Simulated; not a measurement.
## What DFT gives for ZnCo₂B₂

```yaml
crystal:
  lattice:
    - [-0.00718, 2.85371, 0.00608]
    - [2.85220, -0.00718, 0.00208]
    - [1.41808, 1.41032, -6.04510]
  atoms:
    - { symbol: Co, position: [0.36490, 0.36626, 0.26538] }
    - { symbol: Co, position: [0.60415, 0.62710, 0.75225] }
    - { symbol: B, position: [0.73928, 0.25149, 0.48927] }
    - { symbol: B, position: [0.23237, 0.73774, 0.52975] }
    - { symbol: Zn, position: [0.00459, 0.00354, 0.99963] }
```

Single point with PBEsol, no spin polarisation. Cutoff 420 eV, PAW datasets, 6×6×3 (shifted by 0.5, 0, 0.5 steps) k mesh, cold filling (width 0.0514 eV).

- Formation energy: -0.09 eV an atom against the elements' usual phases (free molecules for gases, crystals otherwise, with no correction for O₂ or N₂), so it is bound against them; other compounds may still compete. Relaxing would lower it.
- Stress: The pressure is -15.3 GPa (compression positive), so with the atoms held at these fractions the cell would first shrink; the forces are large, so a full relaxation may end otherwise. The principal stresses -20.3, -15.8, -9.6 GPa differ, so its shape would change too.
- Charges: Bader charges in e: Zn +0.10, Co -0.14, B +0.09. In the mean Zn gives up most and Co takes most.
- Forces: The largest is on B4: 1.64 eV/Å, components (-0.03, -0.41, 1.59). It makes 149° with the line to a nearest neighbour, Co2 at 1.92 Å, pointing away from it.
- At the Fermi level: It is a metal, with about 0.91 states/eV a cell as the mean within 0.25 eV of the Fermi level, mostly Co d (78 %).

Origin: a cell with some sites substituted, so it need not be a known compound. Caveats: no spin polarisation, so a magnetic state may lie lower; the k mesh is coarse if the cell is a metal; atoms or cell far from equilibrium.

Timing: the run behind this (5 atoms in its input) needed 65 s of wall time on 2 threads (processor not recorded). The program was a development build.
